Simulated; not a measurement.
input.yaml

```yaml
crystal:
  lattice:
    - [0.0, 2.1249745144, 2.1249745144]
    - [2.1249745144, 0.0, 2.1249745144]
    - [2.1249745144, 2.1249745144, 0.0]
  atoms:
    - { symbol: Nb, position: [0.0, 0.0, 0.0] }
hamiltonian:
  xc: lda
  pseudopotentials:
    kind: paw
    paw:
      Nb: "pseudopotentials/Nb.paw"
basis:
  ecutwfc: 420
  fft_grid_basis: typed
kpoints:
  mp_grid: { grid: [15, 15, 15], shift: [0, 0, 0] }
magnetization:
  spin_polarized: false
scf:
  occupations: { method: fermi_dirac, width: 0.1 }
  lower_state_search: "off"
output:
  stress: true
```

Terminal output

```
Warning: the record states the generating functional pbe (its physics header spells it `PBE`), which answers neither for hamiltonian.xc's functional nor for the lda family's — results may be inconsistent (PPs are generated against a specific XC)
Engine: dft, aarch64-unknown-linux-gnu
Pseudopotentials: kind: paw
Pseudopotential: Nb, paw, valence charge 13, recommended cutoff 420 eV (normal) 
Functional definition: SPW92
  exchange = slater_x
  correlation = pw_c
Crystal: 1 atoms, lattice volume = 19.191 Å³
Basis set: ecut = 420 eV, 339 PW (Γ)
Bands: 11, of which v1, the nominal top of the filled ones, is band 7 counted from 1 (6 counted from 0)
Symmetry: 48 space group operations
Space group: Fm-3m (ITA 225), of the structure as read, at distance tolerance 2.7e-5 Å
k-points: 120 of 3375
Non-local potential: Nb, projectors of the file, l = 0: 3, l = 1: 2, l = 2: 2, l = 3: 1
PAW form: soft (Blöchl's): semilocal exchange-correlation on the pseudo side does not see the compensation charge
PAW frozen core: Nb, regenerated for the run's functional, and the local potential with it (the file was generated under x = pbe(κ = 0.804, μ = 0.2195149727645171), c = pbe(β = 0.06672455060314922))
PAW one-centre angular grid: Nb, 590 points (default); XC on 64 Gauss nodes
Initial density: superposition of atomic densities (neutral atoms: chi_scale 0, normalization atom), corrected by the library's trained network
Initial wavefunctions: pseudopotential atomic-orbital guess
Functional: x = slater, c = lda
SCF iter   1: F=—  HF=-4442.197123 eV  |F-HF|=—  |Δ(HF+E_count)|=         —  Δρ=6.44e-3  dr2=1.89e-3  ethr=1.77e-3  ⟨swp⟩=5.0  Hψ=7789  notcnv=0
SCF iter   2: F=—  HF=-4442.196840 eV  |F-HF|=—  |Δ(HF+E_count)|=   2.83e-4  Δρ=3.14e-3  dr2=4.06e-4  ethr=1.45e-5  ⟨swp⟩=1.7  Hψ=2488  notcnv=0
SCF iter   3: F=—  HF=-4442.196826 eV  |F-HF|=—  |Δ(HF+E_count)|=   1.45e-5  Δρ=2.19e-4  dr2=7.58e-6  ethr=3.12e-6  ⟨swp⟩=1.3  Hψ=1510  notcnv=0
SCF iter   4: F=—  HF=-4442.196825 eV  |F-HF|=—  |Δ(HF+E_count)|=   8.61e-7  Δρ=7.74e-5  dr2=4.81e-7  ethr=5.83e-8  ⟨swp⟩=2.4  Hψ=2105  notcnv=0
SCF iter   5: F=—  HF=-4442.196825 eV  |F-HF|=—  |Δ(HF+E_count)|=   5.58e-8  Δρ=3.69e-5  dr2=1.04e-7  ethr=3.70e-9  ⟨swp⟩=2.0  Hψ=2095  notcnv=0
SCF iter   6: F=-4442.196825 eV  HF=-4442.196825 eV  |F-HF|=5.95e-9  |Δ(HF+E_count)|=   4.50e-8  Δρ=1.05e-5  dr2=8.18e-9  ethr=7.69e-10  ⟨swp⟩=3.8  Hψ=3577  notcnv=0
SCF 1 converged in 6 iterations: F = -4442.196825 eV  dr2 = 8.18e-9
SCF converged after 6 iterations
Free energy (F): -4442.196825 eV
Harris-Foulkes:  -4442.196825 eV  (|F-HF|=5.95e-9)
Internal energy: -4442.145466 eV  (E = F + TS)
E sigma→0 (E₀):  -4442.171145 eV
Entropy (-TS):   -0.051359 eV (-51.359 meV/atom)
Fermi energy:    16.585234 eV
--- Per-component energies (eV) ---
  E_band       = -86.856181
  E_kinetic    = 393.220077
  E_local      = -735.644636  (includes V_loc(G=0)·N_el)
  E_nonlocal   = 124.191153
  E_hartree    = 226.839334
  E_xc         = -173.545669
  E_vxc        = -211.466801  (∫ρ·V_xc dr)
  E_paw        = -2964.975019  (= ΣΔE_a)
  E_vpaw       = -110.832953  (= ΣTr[D̂ρ^β])
  E_aug_tail   = 0.000006  (compensation charges beyond the density's cutoff)
  E_ewald      = -1312.656407
  E_core_change = 0.425694  (= ΣΔE_core)
  E_smearing   = -0.051359  (= −TS)
  E_closure    = 0.000000  (closes the sum)
  Σ components = -4442.196825   (vs F -4442.196825, Δ=0.00e0)
--- Stress (GPa, compression-positive) ---
      -12.430760      -0.000000       0.000000
       -0.000000     -12.430760       0.000000
       -0.000000       0.000000     -12.430760
  P = ⅓ Tr σ = -12.4308 GPa (-124.308 kbar)
```

Cost: the run behind this took 0.72 s of wall time on 2 threads of Arm Neoverse V2. The host was shared, and the program was a development build.
